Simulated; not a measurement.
Run record: Tl7Hg4

The cell (11 atoms) is Tl7Hg4 as a small cell with a point defect and displaced atoms (not relaxed).

Level of theory: DFT, PBE, PAW, plane waves, scalar-relativistic.

Input:

```yaml
crystal:
  lattice:
    - [0.121893, 7.663727, 5.918214]
    - [3.721095, -3.739518, 2.918401]
    - [3.869598, 3.874716, -2.93565]
  atoms:
    - { symbol: Hg, position: [0.132886, 0.112544, 0.879245] }
    - { symbol: Hg, position: [0.618539, 0.627228, 0.377111] }
    - { symbol: Hg, position: [0.382505, 0.373895, 0.61221] }
    - { symbol: Hg, position: [0.873871, 0.854301, 0.123329] }
    - { symbol: Tl, position: [0.331108, 0.833166, 0.481045] }
    - { symbol: Tl, position: [0.827182, 0.326651, 0.976635] }
    - { symbol: Tl, position: [0.076419, 0.25323, 0.434898] }
    - { symbol: Tl, position: [0.584126, 0.76854, 0.920772] }
    - { symbol: Tl, position: [0.170545, 0.675574, 0.021947] }
    - { symbol: Tl, position: [0.420916, 0.268233, 0.082813] }
    - { symbol: Tl, position: [0.915064, 0.756607, 0.582132] }
hamiltonian:
  xc: pbe
  pseudopotentials: { kind: paw }
basis:
  ecutwfc: 420
kpoints:
  mp_grid: { grid: [2, 4, 4] }
scf:
  occupations: { method: fermi_dirac, width: 0.1 }
  lower_state_search: "off"
output:
  forces: true
  stress: true
```

Program output, abridged:

```
Pseudopotentials: kind: paw
Pseudopotential: Hg, paw, valence charge 20, recommended cutoff 420 eV (normal), Hg.paw
Pseudopotential: Tl, paw, valence charge 13, recommended cutoff 420 eV (normal), Tl.paw
Functional definition: PBE
Crystal: 11 atoms, lattice volume = 341.193 Å³
Basis set: ecut = 420 eV, 6655 PW (Γ), exchange–correlation on 144×90×90 points (8 copies of the dense FFT grid, shifted against one another)
Bands: 97, of which v1, the nominal top of the filled ones, is band 86 counted from 1 (85 counted from 0)
Symmetry: 1 space group operations
Space group: P1 (ITA 1), of the structure as read, at distance tolerance 7.0e-5 Å
k-points: 20 of 32 (time reversal used)
Non-local potential: Hg, projectors of the file, l = 0: 3, l = 1: 2, l = 2: 2, l = 3: 1
Non-local potential: Tl, projectors of the file, l = 0: 2, l = 1: 2, l = 2: 2, l = 3: 1
Initial density: superposition of atomic densities (neutral atoms: chi_scale 0, normalization atom), corrected by the library's trained network
Initial wavefunctions: pseudopotential atomic-orbital guess
Functional: x = pbe(κ = 0.804, μ = 0.2195149727645171), c = pbe(β = 0.06672455060314922)
SCF iter   1: F=—  HF=-135362.062166 eV  |F-HF|=—  |Δ(HF+E_count)|=         —  Δρ=1.54e-3  dr2=2.68e-2  ethr=1.77e-3  ⟨swp⟩=5.7  Hψ=6670  notcnv=0  defer=1
preconditioner: auto → LDOS  [metal: Δε(μ)=0.028 eV  Ē_g=10.801 eV  σ=0.100 eV  W_gap=0.07  n_scr=84 (ndim 8)  ℏωp=23.7 eV  f_vac=0.061  D(μ)=5.31/eV (n_scr^D=30)  β→1.0]
SCF iter   2: F=—  HF=-135362.065630 eV  |F-HF|=—  |Δ(HF+E_count)|=   3.46e-3  Δρ=1.33e-3  dr2=6.61e-3  ethr=1.57e-5  ⟨swp⟩=2.8  Hψ=3892  notcnv=0  defer=1
SCF iter   3: F=—  HF=-135362.064215 eV  |F-HF|=—  |Δ(HF+E_count)|=   1.42e-3  Δρ=5.54e-4  dr2=1.58e-3  ethr=3.87e-6  ⟨swp⟩=2.0  Hψ=3568  notcnv=0  defer=1
SCF iter   4: F=—  HF=-135362.063882 eV  |F-HF|=—  |Δ(HF+E_count)|=   3.33e-4  Δρ=1.42e-4  dr2=1.39e-4  ethr=9.22e-7  ⟨swp⟩=2.0  Hψ=2608  notcnv=0  defer=1
SCF iter   5: F=—  HF=-135362.063881 eV  |F-HF|=—  |Δ(HF+E_count)|=   4.87e-7  Δρ=4.97e-5  dr2=1.12e-5  ethr=8.14e-8  ⟨swp⟩=2.2  Hψ=2943  notcnv=0  defer=1
SCF iter   6: F=—  HF=-135362.063859 eV  |F-HF|=—  |Δ(HF+E_count)|=   2.25e-5  Δρ=9.78e-6  dr2=4.65e-7  ethr=6.55e-9  ⟨swp⟩=2.0  Hψ=3573  notcnv=0  defer=1
SCF iter   7: F=—  HF=-135362.063859 eV  |F-HF|=—  |Δ(HF+E_count)|=   1.75e-7  Δρ=4.27e-6  dr2=1.05e-7  ethr=5.85e-11  ⟨swp⟩=4.0  Hψ=6885  notcnv=0
SCF iter   8: F=-135362.063859 eV  HF=-135362.063859 eV  |F-HF|=2.30e-9  |Δ(HF+E_count)|=   1.79e-8  Δρ=1.23e-6  dr2=7.92e-9  ethr=5.85e-11  ⟨swp⟩=4.0  Hψ=6149  notcnv=0
SCF 1 converged in 8 iterations: F = -135362.063859 eV  dr2 = 7.92e-9
  greatest PAW one-centre occupation: 1.000 electrons in one spin orbital (limit 2), on the Hg atom at site 0 (counted from 0), in its partial waves of l = 0
SCF converged after 8 iterations
Free energy (F): -135362.063859 eV
Harris-Foulkes:  -135362.063859 eV  (|F-HF|=2.30e-9)
Internal energy: -135361.885293 eV  (E = F + TS)
E sigma→0 (E₀):  -135361.974576 eV
Entropy (-TS):   -0.178566 eV (-16.233 meV/atom)
Fermi energy:    9.811825 eV
--- Per-component energies (eV) ---
  E_band       = -1973.378605
  E_kinetic    = 4752.182800
  E_local      = -21083.277686  (includes V_loc(G=0)·N_el)
  E_nonlocal   = 2506.977684
  E_hartree    = 8785.565667
  E_xc         = -2498.521850
  E_vxc        = -2045.949002  (∫ρ·V_xc dr)
  E_paw        = -110925.157904  (= ΣΔE_a)
  E_vpaw       = -3674.440814  (= ΣTr[D̂ρ^β])
  E_aug_tail   = 0.003944  (compensation charges beyond the density's cutoff)
  E_ewald      = -16899.657948
  E_smearing   = -0.178566  (= −TS)
  E_closure    = 0.000000  (closes the sum)
  Σ components = -135362.063859   (vs F -135362.063859, Δ=0.00e0)
--- Forces (eV/Å), atoms counted from 1 ---
  atom   1  Hg     0.21377522    -0.18577140    -0.00713648
  atom   2  Hg     0.17618982     0.23601226     0.35716935
  atom   3  Hg     0.04291043     0.17882752    -0.34984960
  atom   4  Hg     0.41820427    -0.25889495     0.09390714
  atom   5  Tl    -0.13683428    -0.25239296    -0.00212860
  atom   6  Tl    -0.41439798     0.03977147    -0.10194545
  atom   7  Tl     0.17380654    -0.27866187     0.15846685
  atom   8  Tl     0.19039516    -0.28612672     0.04919273
  atom   9  Tl     0.00213904     0.39880235    -0.01360885
  atom  10  Tl    -0.42146793     0.13229077    -0.14389125
  atom  11  Tl    -0.24473601     0.27613412    -0.04017416
  max |Σ_I F_I| component: 1.57e-5 eV/Å
--- Stress (GPa, compression-positive) ---
        1.948367      -0.132742       0.092015
       -0.132742       1.766639      -0.221258
        0.092015      -0.221258       2.542031
  P = ⅓ Tr σ = 2.0857 GPa (20.857 kbar)
```

The run took 18 s on 2 threads of Intel(R) Xeon(R) Platinum 8375C CPU @ 2.90GHz, with other jobs on the host, peak memory 0.95 GiB.
